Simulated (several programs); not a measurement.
**BaBr2 (3R-MoS2 type) from semi-empirical methods to plane-wave DFT**

BaBr2 (3R-MoS2 type), relaxed with r2SCAN+rVV10 in the unnamed code, was computed with several methods. The symmetry is R3m (No. 160, trigonal); a = 4.633 Å, c = 19.542 Å in the conventional setting, 40.36 Å³ an atom. Ba has 6 Br at 3.23–3.24 Å; Br has 3 Ba at 3.23 Å; Br has 3 Ba at 3.24 Å. Simulation only: spin-unpolarised, and no claim that this is the phase found in nature.

```cif
data_structure
_symmetry_space_group_name_H-M 'R3m:H'
_symmetry_Int_Tables_number 160
_cell_length_a 4.6330
_cell_length_b 4.6330
_cell_length_c 19.5423
_cell_angle_alpha 90.000
_cell_angle_beta 90.000
_cell_angle_gamma 120.000
_cell_volume 363.26
loop_
_atom_site_label
_atom_site_type_symbol
_atom_site_symmetry_multiplicity
_atom_site_Wyckoff_symbol
_atom_site_fract_x
_atom_site_fract_y
_atom_site_fract_z
_atom_site_occupancy
Ba1 Ba 3 a 0.00000 0.00000 0.00039 1
Br1 Br 3 a 0.33333 0.66667 0.09312 1
Br2 Br 3 a 0.00000 0.00000 0.23982 1
```

Gaps and times are for a single point on this cell; volume and bulk modulus come from each method's own relaxation or energy curve at fixed shape, which is too stiff where a cell has free coordinates or axes. Times are rough, from shared hosts (Arm Neoverse V1; Arm Neoverse V2), and each method has its own mesh and cell size. A double dagger marks a value from a curve with shape and coordinates held. PM6 (MOPAC), PM7 (MOPAC), GFN2-xTB (tblite) treat a cluster of cells at its zone centre, which samples few k points: where these miss a band edge, the gap comes out too large for that reason alone. Gaps from k meshes are read at a limited set of points (mesh, symmetry points, PBE's band edges), so each method's own least gap may be somewhat smaller. xTB and the PM methods were fitted mostly to molecules, and can miss a solid's gap by electronvolts. Minimal bases can be far off for gaps. Times of the plane-wave ladder aren't listed, since it ran on unlike processors and cards. Curves at held shape can't give the bulk modulus of a layered or molecular crystal, so none is listed. GLLB-SC's gap includes the derivative discontinuity. G0W0 is at finite bands, cutoff and mesh. d marks a direct gap, i an indirect one (no mark: not told apart), a dash a value that wasn't computed or didn't pass its checks.

| method | kind | gap (eV) | own volume (Å³/atom) | bulk modulus (GPa) | atoms computed | processor time |
| --- | --- | --- | --- | --- | --- | --- |
| light PBE (260 eV and a coarse mesh) | light plane-wave | 3.64 d | – | – | 3 | 1.1 s |
| PM7 (MOPAC) | semi-empirical | 6.71 | – | – | cluster | – |
| PBE | semilocal | 3.61 d | – | – | 3 | – |
| GFN2-xTB (tblite) | tight binding | 4.69 | – | – | cluster | – |
| PBE/SZV (CP2K) | small basis | 1.81 d | – | – | 3 | – |
| PBE/single zeta (GPAW) | small basis | 3.43 i | – | – | 3 | – |
| r2SCAN | semilocal | 4.05 i | – | – | 3 | – |
| PBE/DZVP (CP2K) | small basis | 3.85 i | 43.02‡ | – | 3 | – |
| PM6 (MOPAC) | semi-empirical | 2.19 | – | – | cluster | – |
| GLLB-SC (GPAW) | model potential | 6.74 | – | – | 3 | – |
| G0W0@PBE (140 eV screening cutoff) | many-body | 5.52 | – | – | 3 | – |

Against r2SCAN (4.05 eV) and with closed or daggered gaps left aside, the nearest gap at the points sampled is that of PBE/DZVP (CP2K) (-0.20 eV) and the farthest that of GLLB-SC (GPAW) (+2.69 eV). r2SCAN is only a yardstick of convenience: semilocal gaps usually lie below measured ones, which GLLB-SC and hybrids aim to mend.

Runs without a result: GFN1-xTB (tblite) (single point).

Spin-orbit coupling is left out.
